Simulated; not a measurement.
Theory: DFT PBE, scalar-relativistic, plane waves, PAW. Settings: cutoff 420 eV, Γ-centred meshes spaced at most about 0.3 Å⁻¹, and about 0.25 Å⁻¹ or finer for metals (2π included), Gaussian smearing. No spin polarisation.

Temperature and zero-point effects are left out.

Question: Which of these relaxed structures of ZrNb2B4 is the lowest in energy?
1. Space group Imm2 (No. 44), orthorhombic, a = 3.165 Å, b = 3.381 Å, c = 14.425 Å. Around Zr lie 6 B at 2.47–2.48 Å, 1 B at 2.65 Å, 6 Nb at 3.02–3.13 Å and 2 Zr at 3.17 Å; Nb on its first site has 6 B at 2.37–2.42 Å, 1 B at 2.83 Å, 4 Zr at 3.02 Å and 4 Nb at 3.02–3.17 Å; Nb on its second site has 12 B at 2.48–2.51 Å, 4 Nb at 3.02–3.17 Å and 2 Zr at 3.13 Å; around B on its first site lie 3 B at 1.81–1.85 Å and 6 Nb at 2.37–2.49 Å; 3 more sites not described.
2. Space group R-3m (No. 166), trigonal, a = 3.123 Å, c = 27.912 Å. Around Zr lie 12 B at 2.54–2.56 Å, 6 Zr at 3.12 Å and 2 Nb at 3.41 Å; around Nb lie 6 B at 2.40–2.42 Å, 9 Nb at 3.08–3.12 Å and 1 Zr at 3.41 Å; B on its first site is surrounded by 3 B at 1.80 Å, 3 Nb at 2.42 Å and 3 Zr at 2.54 Å; around B on its second site lie 3 B at 1.80 Å, 3 Nb at 2.40 Å and 3 Zr at 2.56 Å.

Answer: 1. The other, cell 2, lies 24 meV/atom higher. Counting B atoms around Nb and Zr (those within 1.25 times the shortest such distance or 1.15 times the sum of covalent radii, 1.27 where that leaves under three; a plus sign parts nearer from farther groups; a slash parts the counts of unlike sites): cell 1 has Zr 7, Nb 6+1/12; cell 2 has Zr 12, Nb 6. Cell 1 holds B–B chains (shortest 1.81 Å); cell 2 holds B–B nets (shortest 1.80 Å). Both come from invented guesses. The lowest form computed isn't among them: it has space group Immm (No. 71), 11.0 Å³/atom and lies 68 meV/atom below the best shown.

The k mesh leaves some 4 meV/atom of noise in the energy of each metallic cell. Cells relaxed within their symmetry can be saddle points. Some types were kept out of the candidates beforehand, so the set may lack a known form.
